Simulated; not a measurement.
Level of theory: DFT PBE, scalar-relativistic, plane waves, PAW. All cells share a 420 eV cutoff and Γ-centred k meshes spaced about 0.3 Å⁻¹ or finer (0.25 for metals, 2π included). No spin polarisation.

Relaxed forms of Al3BP4:

Cell 1.

```
CELL_PARAMETERS angstrom
3.68865 0.00000 0.00000
0.00000 3.68865 0.00000
0.00000 0.00000 10.84215
ATOMIC_POSITIONS crystal
Al 0.50000 0.50000 0.76626
Al 0.00000 0.00000 0.50000
Al 0.50000 0.50000 0.23375
B 0.00000 0.00000 0.00000
P 0.00000 0.50000 0.09858
P 0.50000 0.00000 0.90142
P 0.00000 0.50000 0.63326
P 0.50000 0.00000 0.36674
```

Cell 2.

```
CELL_PARAMETERS angstrom
7.43129 0.00000 0.00000
0.00000 6.43303 0.00000
0.00000 0.00000 6.11944
ATOMIC_POSITIONS crystal
Al 0.50000 0.84648 0.99766
Al 0.74751 0.67278 0.49896
Al 0.25249 0.67278 0.49896
Al 0.00000 0.15352 0.49766
Al 0.24751 0.32722 0.99896
Al 0.75249 0.32722 0.99896
B 0.00000 0.82881 0.99839
B 0.50000 0.17120 0.49839
P 0.00000 0.82135 0.32782
P 0.22102 0.68077 0.88772
P 0.77898 0.68077 0.88772
P 0.50000 0.87863 0.38775
P 0.50000 0.17865 0.82783
P 0.72102 0.31923 0.38772
P 0.27898 0.31923 0.38772
P 0.00000 0.12137 0.88775
```

Cell 3.

```
CELL_PARAMETERS angstrom
-2.64161 2.64161 5.23724
2.64161 -2.64161 5.23724
2.64161 2.64161 -5.23724
ATOMIC_POSITIONS crystal
Al 0.25000 0.75000 0.50000
Al 0.75000 0.25000 0.50000
Al 0.50000 0.50000 0.00000
B 0.00000 0.00000 0.00000
P 0.10478 0.10478 0.43745
P 0.66732 0.66732 0.56255
P 0.33268 0.89522 0.00000
P 0.89522 0.33268 0.00000
```

Their energies and Kohn–Sham gaps, in order of energy:

| row | ΔE (meV/atom) | gap on mesh (eV) |
| --- | --- | --- |
| a | 0 | 1.30 |
| b | 8 | 1.14 |
| c | 78 | 0.97 |

**Question.** Which row belongs to which cell?

**Answer.** Row a is cell 2, row b is cell 3, row c is cell 1. Counting P atoms around Al and B (those within 1.25 times the shortest such distance or 1.15 times the sum of covalent radii, 1.27 where that leaves under three): cell 1 (P-4m2, 18.4 Å³/atom) has Al 4, B 4; cell 2 (Pmn2_1, 18.3 Å³/atom) has Al 4, B 4; cell 3 (I-42m, 18.3 Å³/atom) has Al 4, B 4.

Gaps are read on each cell's k mesh and can be smaller between its points; Kohn–Sham gaps at this level usually fall short of measured ones. With atoms moved at random, cell 2 and cell 3 came back. Cell 1 had no clear such test and can be a saddle point.

Wall times, where recorded: PBE cell relaxation (3 runs, 8 to 16 atoms), 32 to 83 s each on one thread; PBE phonon run, 6.2 min on 3 threads. They ran on Intel Xeon 6975P-C (Granite Rapids). Launch command of the longest: `dft run input.yaml --threads 3 --pin off --max-ram 7680MiB --backend cpu --events-out ev --progress --plain --runs-dir out`. The times give a sense of scale, and aren't a controlled comparison. The hosts were shared, and the program was a development build.
